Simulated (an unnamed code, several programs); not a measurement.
LiTlSe2, ordered on the wurtzite lattice (P3m1) with 4 atoms a cell, relaxed with r2SCAN in the unnamed code (plane waves, PAW): the symmetry is P3m1 (No. 156, trigonal); a = 4.264 Å, c = 6.964 Å in the conventional setting, 27.42 Å³ an atom. Li is surrounded by 4 Se at 2.51–2.71 Å; Tl is surrounded by 4 Se at 2.54–2.76 Å; Se is surrounded by 1 Li at 2.71 Å and 3 Tl at 2.76 Å; Se is surrounded by 3 Li at 2.51 Å and 1 Tl at 2.54 Å. The cell was then scaled with its shape and fractional coordinates held, which makes it stiffer than a relaxed compression. Spin-unpolarised throughout. Whether this structure exists isn't addressed.

| V (Å³/atom) | E (meV/atom) |
| --- | --- |
| 25.773 | 13.63 |
| 26.596 | 3.21 |
| 27.418 | 0.00 |
| 29.064 | 10.93 |

Task: Pass a cubic E = c₀ + c₁u + c₂u² + c₃u³, with u = V − 27.213 Å³, through these points.

Result: c₀ = 0.19, c₁ = -1.861, c₂ = 4.732, c₃ = -0.3190 (meV and Å³).

Task: Where is the minimum, and what bulk modulus follows?

Result: dE/du = 0 at u = +0.201, so V₀ = 27.41 Å³. B = V₀ d²E/dV² = 27.41 × (2c₂ + 6c₃u) = 27.41 × 9.080 = 249 meV/Å³, and 1 meV/Å³ is 0.16022 GPa: 40 GPa. A third-order Birch-Murnaghan fit to all five points gives 27.42 Å³ and 39 GPa.

Task: Predict the energy and the pressure at the withheld volume, 28.241 Å³.

Result: With u = +1.028: E ≈ 2.93 meV and P = −dE/dV ≈ -1.10 GPa. The run gives 2.89 meV and, from its stress, -1.09 GPa.

Run times: 5 of the runs behind this (r2SCAN single point; inputs of 4 atoms) took 9.2 to 12 s of wall time each (median 11 s), on 2 threads of Arm Neoverse V1. Launch command: `dft run input.yaml --threads 2 --pin off --max-ram 2764MiB --backend cpu --events-out ev --progress --plain --runs-dir out`. The hosts were shared, and the unnamed code was a development build.
